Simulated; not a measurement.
# Calculated ²⁰⁹Bi nuclear quadrupole resonance for Bi4Se3 under strain

Cell: an entry of the Crystallography Open Database (COD), relaxed with PBE at fixed cell and then changed (z compressed by 1 %, ions relaxed).

```cif
data_structure
_symmetry_space_group_name_H-M 'P 1'
_symmetry_Int_Tables_number 1
_cell_length_a 13.4282
_cell_length_b 13.4282
_cell_length_c 13.4282
_cell_angle_alpha 18.297
_cell_angle_beta 18.297
_cell_angle_gamma 18.297
_cell_volume 208.43
loop_
_atom_site_label
_atom_site_type_symbol
_atom_site_fract_x
_atom_site_fract_y
_atom_site_fract_z
_atom_site_occupancy
Bi1 Bi 0.14445 0.14445 0.14445 1
Bi2 Bi 0.85555 0.85555 0.85555 1
Bi3 Bi 0.28705 0.28705 0.28705 1
Bi4 Bi 0.71295 0.71295 0.71295 1
Se5 Se 0.41822 0.41822 0.41822 1
Se6 Se 0.58178 0.58178 0.58178 1
Se7 Se 0.00000 0.00000 0.00000 1
```

Atom numbers follow the list; atoms alike are taken as one site, whose name carries the number of the first.

The numbers come from a DFT calculation (PBE, plane waves and PAW, scalar-relativistic, 420 eV cutoff, Γ-centred 13×13×13 k-points, Fermi–Dirac smearing 0.05 eV).

²⁰⁹Bi: I = 9/2, Q = -516.0 mb (year-2017 value). Static lattice, zero field.

Sites with a gradient: Bi1 (atoms 1, 2; 3 Bi at 3.03 Å, 3 Se at 3.41 Å); Bi3 (atoms 3, 4; 6 Se at 2.90–3.07 Å).

**Question.** The simulated spectrum has lines at 2.53, 4.00, 5.06, 7.58, 8.01, 10.1, 12.0, 16.0 MHz. Sort them into the sets that belong together, and say which site each set most likely comes from.

**Answer.** For I = 9/2 and η = 0 the lines are |C_Q|/24 times 1, 2, 3 and 4; η shifts the lowest up most. Bi1: 4.00, 8.01, 12.0, 16.0 MHz (|C_Q| = 96.1 MHz, η = 0.00). Bi3: 2.53, 5.06, 7.58, 10.1 MHz (|C_Q| = 60.7 MHz, η = 0.00).

The sites follow from the calculation. An axis of threefold or higher order runs through Bi3 and Bi1, so V_zz lies along it and η is zero.

The run finds no gap above 0.1 eV (a metal, or nearly one), so the gradients can move by 10 % or more with the k-mesh. Spin–orbit coupling is left out, which by the program's warning shifts gradients at and beside heavy atoms such as Bi by some per cent, and by up to a factor of two. Newer work puts Q(²⁰⁹Bi) near −420 mb, which would lower these couplings by about a fifth.

Cost: the run behind this (7 atoms in its input) took 3.3 min of wall time on one thread of Intel Xeon 6975P-C (Granite Rapids), with a peak memory of 2.5 GiB. Command: `dft run input.yaml --threads 1 --pin off --max-ram 3072MiB --backend cpu --events-out ev --progress --plain --runs-dir out`. The host was shared, so the time is rough. The program was a development build.
